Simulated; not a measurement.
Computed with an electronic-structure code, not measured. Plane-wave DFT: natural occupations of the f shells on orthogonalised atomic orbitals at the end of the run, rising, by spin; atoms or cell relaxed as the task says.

```
cell
1.0
     0.0000    0.0000   -7.5506
     0.0000    7.5506    0.0000
     7.5506    0.0000    0.0000
Yb Dy Ir
8 1 15
Direct
  0.7500 0.7500 0.2500
  0.7500 0.2500 0.7500
  0.2500 0.7500 0.7500
  0.2500 0.2500 0.2500
  0.0000 0.5000 0.0000
  0.0000 0.0000 0.5000
  0.5000 0.5000 0.5000
  0.5000 0.0000 0.0000
  0.3750 0.1250 0.6250
  0.3750 0.6250 0.1250
  0.8750 0.1250 0.1250
  0.8750 0.6250 0.6250
  0.1250 0.3750 0.6250
  0.1250 0.8750 0.1250
  0.6250 0.3750 0.1250
  0.6250 0.8750 0.6250
  0.1250 0.1250 0.8750
  0.1250 0.6250 0.3750
  0.6250 0.1250 0.3750
  0.6250 0.6250 0.8750
  0.3750 0.3750 0.8750
  0.3750 0.8750 0.3750
  0.8750 0.3750 0.3750
  0.8750 0.8750 0.8750
```

Starting moments (μB): Dy 5; others 0.

cell charge: 0 e
spin: collinear
scf start: searched state
lower state search: off
functional: PBE
wave cutoff: 420 eV
k mesh: 3, 3, 3
k shift: 0, 0, 0 mesh steps
gaussian smearing: 0.05 eV
task: relax atoms

**Question.** How are the f shells occupied at the end?

**Answer.** 

```json
{"shell atom": "9", "shell element": "Dy", "shell spin": "up", "shell occupation 1 (e)": "1", "shell occupation 2 (e)": "1", "shell occupation 3 (e)": "1", "shell occupation 4 (e)": "1", "shell occupation 5 (e)": "1", "shell occupation 6 (e)": "1", "shell occupation 7 (e)": "1"}
{"shell atom": "9", "shell element": "Dy", "shell spin": "down", "shell occupation 1 (e)": "0.03", "shell occupation 2 (e)": "0.05", "shell occupation 3 (e)": "0.05", "shell occupation 4 (e)": "0.06", "shell occupation 5 (e)": "0.64", "shell occupation 6 (e)": "0.64", "shell occupation 7 (e)": "0.91"}
```

Caveats: 4f shell without a U, which puts 4f levels too near the Fermi level; occupations loosely converged; open f or d shells may hold a state above the lowest; the supercell is small; a known weakness of the program can leave open 4f or 5f shells on a higher state.

Wall times: PBE single point (24 atoms), 10 s; PBE cell relaxation (6 atoms), 13 s; PBE relaxation (24 atoms), 3.1 min. They ran on 8 threads of Arm Neoverse V1. Launch command: `dft run input.yaml --threads 8 --pin off --max-ram 14336MiB --backend cpu --events-out ev --progress --plain --runs-dir out`. This isn't a like-for-like benchmark. The hosts were shared, and the program was a development build.
